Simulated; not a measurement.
Runs of the program on Be. It takes space group Fm-3m (No. 225, cubic). The conventional cell has a = 3.158 Å, b = 3.158 Å, c = 3.158 Å, α = 90.00°, β = 90.00°, γ = 90.00°. Be (site symmetry m-3m) is surrounded by 12 Be at 2.23 Å. The cell was built by a generator and needn't be a form met in nature.

```tsv
task	level	cell	cutoff (eV)	target pressure (GPa)	points for each segment of the path	gap on the mesh (eV)	pressure (GPa)	relaxed volume (Å³/atom)
relaxation of cell and atoms	revPBE	relaxed	420	-	-	none	0.0	(b)
relaxation of cell and atoms	PBEsol	relaxed to 20 GPa	420	20	-	none	20.0	-
relaxation of cell and atoms	PBEsol	relaxed to 2 GPa	420	2	-	none	2.0	-
band structure	r2SCAN	as given	500	-	14	none	0.0	-
relaxation of cell and atoms	PBEsol	relaxed to 5 GPa	420	5	-	none	5.0	-
band structure	BLYP	as given	420	-	14	none	0.1	-
relaxation of cell and atoms	PBEsol	relaxed to 10 GPa	420	10	-	none	10.0	-
band structure	revPBE	as given	420	-	14	none	(a)	-
band structure	LDA	as given	420	-	14	none	-6.0	-
relaxation of cell and atoms	PBEsol	relaxed	420	-	-	none	0.0	7.79
band structure	RPBE	as given	420	-	14	none	3.1	-
relaxation of cell and atoms	PBEsol	relaxed to 30 GPa	420	30	-	none	30.0	-
```

Alike in all rows: potentials or basis built-in PAW; no spin polarisation; k mesh 14 × 14 × 14; smearing fermi-dirac 0.05 eV.

Task: Estimate the missing entries.

Result: (a) 2.6; (b) 8.04.

Caveats: the PAW data sets come from PBE, with cores solved anew for the run's functional, which leaves a small shift of forces and pressure; the plane-wave basis is chosen anew once the cell has moved, so the energies of steps on either side of that aren't comparable (some runs); the volume moved by over 15 % (some runs).

A gap of «none» marks a metal or a gap under the smearing width.

Runs at the PBE level aren't shown here.

Wall time of the runs: RPBE band structure, 0.48 s; BLYP band structure, 0.5 s; LDA band structure, 0.51 s; revPBE band structure, 0.52 s; r2SCAN band structure, 0.88 s; revPBE cell relaxation, 1.1 s; PBEsol cell relaxation (6 runs), 1.1 to 1.5 s each. They ran on 2 threads of Arm Neoverse V2. Launch command: `dft run input.yaml --threads 2 --pin off --max-ram 5632MiB --backend cpu --events-out ev --progress --plain --runs-dir out`. Each time covers all that its run computed. The hosts were shared, and the program was a development build.
